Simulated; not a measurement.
Computed with DFT PBE, scalar-relativistic, plane waves, PAW. All cells share a 420 eV cutoff and Γ-centred k meshes spaced at most about 0.3 Å⁻¹ (about 0.25 or finer for metals, 2π included). No spin polarisation.

Temperature and zero-point effects are left out.

Two relaxed structures of Bi2TeO4:

A. Space group I4/mmm (No. 139), tetragonal, a = 4.192 Å, c = 13.492 Å. Around Bi lies 1 O at 2.23 Å; Te has 4 O at 2.10 Å and 2 O at 2.28 Å; around O on a site of symmetry mmm lie 2 Te at 2.10 Å; O on a site of symmetry 4mm is surrounded by 1 Bi at 2.23 Å and 1 Te at 2.28 Å.

B. Space group I4/mmm (No. 139), tetragonal, a = 4.261 Å, c = 12.537 Å. Bi has 4 O at 2.40 Å and 4 O at 2.95 Å; Te has 4 O at 2.13 Å; around O on a site of symmetry mmm lie 2 Te at 2.13 Å and 4 Bi at 2.95 Å; O on a site of symmetry -4m2 has 4 Bi at 2.40 Å.

**Question.** Which form is favoured at zero pressure, and by what margin per atom?

**Answer.** B is lower, by 0.36 eV/atom. A has space group I4/mmm (No. 139), 16.9 Å³/atom and no gap on its mesh; B has space group I4/mmm (No. 139), 16.3 Å³/atom and no gap. Counting O atoms around Bi and Te (those within 1.25 times the shortest such distance or 1.15 times the sum of covalent radii, 1.27 where that leaves under three; a plus sign parts nearer from farther groups), A has Bi 1, Te 6 and B has Bi 4+4, Te 4. Both come from invented guesses.

No dispersion correction is applied, so the spacing and binding between layers, chains or molecules are poorly described (I4/mmm at 16.3 Å³/atom), and this can change margins and order among such cells. These runs have no spin–orbit coupling, which can matter for Bi and Te. Cells relaxed within their symmetry can be saddle points.
